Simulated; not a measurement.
All numbers below come from an electronic-structure code, DFT PBE, scalar-relativistic, plane waves, PAW. All cells share a 420 eV cutoff and Γ-centred k meshes spaced at most about 0.3 Å⁻¹ (about 0.25 or finer for metals, 2π included). No spin polarisation.

Temperature and zero-point effects are left out.

Two relaxed structures of Na2Al2O:

A.

```
CELL_PARAMETERS angstrom
2.14774 1.24000 6.89055
-2.14774 1.24000 6.89055
0.00000 -2.48000 6.89055
ATOMIC_POSITIONS crystal
Na 0.61158 0.61158 0.61158
Na 0.38842 0.38842 0.38842
Al 0.19122 0.19122 0.19122
Al 0.80878 0.80878 0.80878
O 0.50000 0.50000 0.50000
```

B.

```
CELL_PARAMETERS angstrom
3.01707 0.00000 0.00000
-1.50854 2.61286 0.00000
0.00000 0.00000 11.35229
ATOMIC_POSITIONS crystal
Na 0.66667 0.33333 0.36357
Na 0.33333 0.66667 0.63643
Al 0.66667 0.33333 0.87600
Al 0.33333 0.66667 0.12400
O 0.00000 0.00000 0.00000
```

Question: Which form is favoured at zero pressure, and by what margin per atom?

Answer: B is lower, by 0.31 eV/atom. A has space group R-3m (No. 166), 22.0 Å³/atom and no gap on its mesh; B has space group P-3m1 (No. 164), 17.9 Å³/atom and no gap. Counting Al or Na atoms around O (for each partner element, those within 1.25 times its shortest distance or 1.15 times the sum of covalent radii, where it is the nearest in units of that sum or under 1.3; the shortest distance is added where it is long for a bond), A has O 2 and B has O 6 from 2.2 Å. The denser one is the lower, and pressure would at first widen the difference. Both come from invented guesses.

Cells relaxed within their symmetry can be saddle points.
